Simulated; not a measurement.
**ScB3N4 (ordering on wurtzite) by several functionals**

All numbers come from a plane-wave code. All values are calculated for a non-magnetic cell, which may be hypothetical.

An ordered 8-atom cell of ScB3N4 on the wurtzite lattice (P3m1), relaxed with r2SCAN. Space group P3m1 (No. 156), trigonal; a = 2.728 Å, c = 9.466 Å in the conventional setting, 7.62 Å³ an atom. Around B lie 4 N at 1.58–1.65 Å; around B lie 4 N at 1.52–1.66 Å; around B lie 4 N at 1.57–1.66 Å; around Sc lie 4 N at 1.92–2.15 Å; around N lie 4 B at 1.58–1.66 Å; around N lie 1 B at 1.52 Å and 3 Sc at 1.92 Å; around N lie 4 B at 1.57–1.66 Å; around N lie 3 B at 1.65 Å and 1 Sc at 2.15 Å.

```yaml
crystal:
  lattice:
    - [2.72784, 0.00000, 0.00000]
    - [-1.36392, 2.36237, 0.00000]
    - [0.00000, 0.00000, 9.46582]
  atoms:
    - { symbol: B, position: [0.33333, 0.66667, 0.03268] }
    - { symbol: B, position: [0.33333, 0.66667, 0.47505] }
    - { symbol: B, position: [0.66667, 0.33333, 0.25422] }
    - { symbol: Sc, position: [0.66667, 0.33333, 0.75263] }
    - { symbol: N, position: [0.33333, 0.66667, 0.19982] }
    - { symbol: N, position: [0.33333, 0.66667, 0.63587] }
    - { symbol: N, position: [0.66667, 0.33333, 0.42032] }
    - { symbol: N, position: [0.66667, 0.33333, 0.97942] }
```

Relaxed lattice by functional, symmetry kept:
```csv
functional,k mesh,a (Å),c (Å),volume (Å³/atom)
PBE,12×12×4,2.739,9.507,7.72
r2SCAN,12×12×4,2.728,9.466,7.62
```

Gaps on the r2SCAN cell, each the least over its mesh and the special points:
```csv
level,k mesh,gap (eV),kind,edges,least direct gap (eV),rough cost
PBE,12×12×4,1.59,indirect,A → M,1.96,17 core-seconds
r2SCAN,12×12×4,1.83,indirect,A → M,2.25,30 core-seconds
HSE06,6×6×2,2.67,indirect,A → M,3.06,2.1 core-minutes
PBE0,6×6×2,3.41,indirect,A → M,3.79,2.1 core-minutes
```
PBE: smearing of 0.02 eV; the others have fixed occupations.
Wave cutoffs: 420 eV, 500 eV (r2SCAN).
Costs come from shared machines and give only the order; PBE's includes the band path. The runs had 4 threads of Arm Neoverse V2 (shared host).

The HSE06 gap is indirect, 2.67 eV (A to M), below the direct gap of 3.06 eV at K.

r2SCAN covers 22 % of the step from PBE to HSE06, while HSE06 needs about 4 times r2SCAN's cost (on a coarser mesh). All these functionals give a gap of the same kind, indirect.

r2SCAN (ground state on 9×9×2): ε∞: 6.55 along x and y, 6.18 along z. Born charges, averaged over directions: B +2.06 to +2.21, Sc +3.15, N -2.80 to -2.18 e.

The meshes of the hybrids are coarse, so their gaps aren't converged to the digits shown.
